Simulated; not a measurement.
All numbers below come from an electronic-structure code, DFT PBE, scalar-relativistic, plane waves, PAW. Cutoff 420 eV, Γ-centred meshes of about 0.25 Å⁻¹ or finer for metals and 0.3 Å⁻¹ for insulators (2π included), Gaussian smearing. No spin polarisation.

Relaxed structures of Al3B2W, with energies over the first row. Coordination counts B atoms around Al and W (those within 1.25 times the shortest such distance or 1.15 times the sum of covalent radii; a plus sign parts nearer from farther groups; the shortest distance is added where it is long for a bond; a slash parts the counts of unlike sites).

```
#  form                          sites  V (Å³/atom)                                    coordination  ΔE (meV/atom)
1  P3m1  Al 1a, 1b, 1c; B 1b, 1c; W 1a         12.7  Al 4 from 3.8 Å/4 from 3.9 Å/6 from 2.4 Å, W 6              0
2  Amm2  Al 2a, 2b, 2b; B 2a, 2b; W 2a         11.8                                     Al 1/6, W 6             54
3  Amm2  Al 2b, 2a, 2b; B 2a, 2b; W 2a         11.9                        Al 1/6/6 from 2.4 Å, W 1             73
```

A further structure, relaxed alike:

```xyz
6
Lattice="4.6393 -1.6184 0.0000 4.6393 1.6184 0.0000 -3.9747 0.0000 4.8357" Properties=species:S:1:pos:R:3 pbc="T T T"
Al    2.0301    0.0000    4.1012
Al    3.3138    0.0000    0.7485
Al   -0.6795    0.0000    2.8536
B     4.8377    0.0000    4.0729
B     0.4126    0.0000    0.7308
W     5.9971    0.0000    2.0002
```

Q: Where does it fall in the ranking, and at what energy?

A: It is the lowest, 18 meV/atom below row 1, with space group Cm (No. 8) and 12.1 Å³/atom. Counting B atoms around Al and W, this cell has Al 3/4+1, W 3 and row 1 has Al 4 from 3.8 Å/4 from 3.9 Å/6 from 2.4 Å, W 6. This cell holds B–B pairs (shortest 1.73 Å); row 1 holds B–B nets (shortest 1.72 Å). Al on its first site is surrounded by 4 B at 2.38–2.44 Å, 3 W at 2.73–2.74 Å, 1 B at 2.81 Å and 2 Al at 2.81 Å; Al on its second site is surrounded by 4 B at 2.37–2.38 Å, 3 Al at 2.73 Å, 3 W at 2.83–2.96 Å, 1 B at 2.90 Å and 3 Al at 2.93–3.07 Å; B on its first site has 1 B at 1.73 Å, 2 Al at 2.21 Å, 1 W at 2.37 Å and 4 Al at 2.38–2.44 Å; W has 3 B at 2.26–2.37 Å, 9 Al at 2.73–2.96 Å and 2 W at 3.24 Å; 2 more sites not described.

For metals, differences of a few meV/atom aren't resolved. These runs have no spin–orbit coupling, which can matter for W. With atoms moved at random, row 1, row 2 and the further cell came back. Row 3 had no clear such test and can be a saddle point. Some structure types and database cells were kept out of the candidates from the start, so a known form may be missing.

Wall times, where recorded: PBE cell relaxation (4 runs, 6 atoms), 68 s to 3.7 min each on one thread; PBE phonon run, 2.7 min on 3 threads. They ran on Arm Neoverse V2. Launch command of the longest: `dft run input.yaml --threads 1 --pin off --max-ram 2560MiB --backend cpu --events-out ev --progress --plain --runs-dir out`. This isn't a like-for-like benchmark. The hosts were shared, so the times are rough. The program was a development build.
